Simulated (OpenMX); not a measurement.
The system is GaF.

```xyz
2
Lattice="0.0000 2.5770 2.5770 2.5770 0.0000 2.5770 2.5770 2.5770 0.0000" Properties=species:S:1:pos:R:3 pbc="T T T"
Ga    1.2885    1.2885    1.2885
F     0.0000    0.0000    0.0000
```

The cell was built by a generator and needn't be a form met in nature.

The cell isn't the ideal one: as made, not relaxed: species swapped into the ZnTe type (F-43m, No. 216).

| Quantity | Value |
| --- | --- |
| Program | OpenMX 3.8.5 |
| Task | relaxation of cell and atoms |
| Functional | PBE |
| Potentials or basis | OpenMX 2013 PBE set, Ga7.0-s3p2d2, F6.0-s2p2d1, grid cutoff 500 Ry |
| k mesh | 7 × 7 × 7 |
| Occupations | fermi-dirac, width 0.05 eV |
| Spin | no spin polarisation |

At the start: pressure 16.4 GPa; volume 17.11 Å³/atom.

Problem. How do energy, volume and symmetry change on relaxing?

Solution. Over 10 steps the energy falls by 257.8 meV/atom and the volume is 23.79 Å³/atom (+39.0 %); space group R3m (No. 160, to 0.05 Å).

Step by step:
```tsv
step	energy change (eV)	largest force (eV/Å)	pressure (GPa)	volume (Å³)
1	0.0000	0.0142	16.40	34.23
2	-0.0516	0.0516	15.22	34.75
3	-0.0970	0.0703	14.18	35.25
4	-0.1371	0.0899	13.16	35.72
5	-0.1721	0.1095	12.25	36.17
6	-0.2415	0.1077	10.47	37.14
7	-0.4667	0.1238	3.49	42.48
8	-0.4913	0.0740	2.35	43.81
9	-0.5063	0.0348	-1.11	49.67
10	-0.5156	0.0535	-0.17	47.57
```

Final structure:
```xyz
2
Lattice="-0.1228 2.8158 2.8158 2.8158 -0.1228 2.8158 2.8158 2.8158 -0.1228" Properties=species:S:1:pos:R:3 pbc="T T T"
Ga    1.5269    1.5269    1.5269
F     0.0990    0.0990    0.0990
```

Caveat: the basis has few d functions beyond the semicore shells, which can make volumes several per cent too large; the volume moved by over 15 % at a fixed basis, so the end points are rough; volumes in these bases differ from converged ones by about 1 %, for some elements by several; the basis of atomic orbitals isn't converged, which shifts pressures, moduli and gaps.

Timing: the PBE cell relaxation behind this (2 atoms in its input) took 7.4 min of wall time on one thread of Intel Xeon Platinum 8488C (Sapphire Rapids). The command was `openmx GaF.dat -nt 1 > GaF.std`. The host was shared, so the time is rough.
